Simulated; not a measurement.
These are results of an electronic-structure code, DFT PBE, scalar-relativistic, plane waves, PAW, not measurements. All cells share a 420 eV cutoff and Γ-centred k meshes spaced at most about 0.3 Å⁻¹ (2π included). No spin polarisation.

Temperature and zero-point effects are left out.

Question: Order these relaxed structures of PdPt3Se8 by energy, lowest first, with the energy over the lowest of them.
A.

```
Pd Pt Se
1.0
     5.75116    0.00000    0.00000
     0.00312    5.91377    0.00000
     0.03738    0.05891    9.33329
Pd Pt Se
1 3 8
Direct
  0.50000 0.50000 0.00000
  0.00000 0.00000 0.00000
  0.50000 0.00000 0.50000
  0.00000 0.50000 0.50000
  0.88650 0.12101 0.58004
  0.61264 0.87922 0.07952
  0.38746 0.37894 0.42000
  0.11080 0.62231 0.91980
  0.11350 0.87899 0.41996
  0.38737 0.12078 0.92048
  0.61254 0.62106 0.58000
  0.88920 0.37769 0.08020
```

B.

```
Pd Pt Se
1.0
     6.26704    0.00000    0.00000
     0.00000    7.50091    0.00000
    -0.04959    0.00000    6.49725
Pd Pt Se
1 3 8
Cartesian
  0.0000 0.0000 0.0000
  0.0000 3.7505 0.0000
  -0.0248 1.8745 3.2486
  -0.0248 5.6264 3.2486
  4.9276 0.0000 4.3189
  4.9259 3.7505 4.3193
  4.9530 1.8785 1.0756
  4.9530 5.6224 1.0756
  1.2644 1.8785 5.4216
  1.2644 5.6224 5.4216
  1.2915 3.7505 2.1780
  1.2898 0.0000 2.1783
```

Answer: B (0 meV/atom), A (66 meV/atom). Forms: B P2/m; A P-1. Counting Se atoms around Pd and Pt (those within 1.25 times the shortest such distance or 1.15 times the sum of covalent radii, 1.27 where that leaves under three): B has Pd 6, Pt 6; A has Pd 4, Pt 4. A holds Se–Se pairs (shortest 2.43 Å); in B the shortest Se–Se distance is 3.39 Å. Both come from invented guesses.

Weakly bound directions are ill-defined at this level, which has no dispersion term (P2/m, P-1), and this can change margins and order among such cells. Spin–orbit coupling, which can matter for Pt, is left out. Cells relaxed within their symmetry can be saddle points. Some candidate types were left out of the draw beforehand, so a known form may be missing.
